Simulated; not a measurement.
# Gd2SeO2 (Ce2O2S-type structure)

Method: PBE+U (U_eff = 6 eV on Gd 4f), scalar-relativistic; collinear spin; PAW, 420 eV, 6×6×4 k-mesh, Gaussian smearing of 0.05 eV. The datasets are the program's generated set soft_2.

```
Gd O Se
1.0
     3.91547    0.00000    0.00000
    -1.95773    3.39089    0.00000
     0.00000    0.00000    6.92701
Gd O Se
2 2 1
Direct
  0.33333 0.66667 0.28967
  0.66667 0.33333 0.71033
  0.33333 0.66667 0.62560
  0.66667 0.33333 0.37440
  0.00000 0.00000 0.00000
```

The start was a prototype's sites filled with these elements; the Crystallography Open Database holds the compound in this structure.

Magnetic state: ferromagnetic, site spin moments Gd 6.87 μB.

Elastic constants come from the stress of slightly strained cells with relaxed atoms, in GPa, Voigt order xx, yy, zz, yz, xz, xy in the Cartesian frame of the vectors above.

Problem. Give the elastic tensor.

Solution. 
```
173  74  67   0   0   0
 74 173  67   0   0   0
 67  67 178   0   0   0
  0   0   0  66   0   0
  0   0   0   0  66   0
  0   0   0   0   0  50
```

Problem. Is the crystal mechanically stable, and what are its polycrystalline moduli?

Solution. Stable against homogeneous strain: the smallest eigenvalue of the tensor is 50 GPa. Hill averages: K = 104 GPa, G = 57 GPa, E = 145 GPa, ν = 0.27.

The equation of state, an independent route, gives B0 = 104 GPa; its match is the Reuss value, 104 GPa, which holds for uniform pressure.

Cost: 2.7 min on 4 threads of Arm Neoverse V1, with other jobs on the host, peak memory 0.89 GiB.

For elements this heavy, spin–orbit coupling would shift levels and gaps; it isn't included here. Site moments are of spin, integrated over atomic spheres.
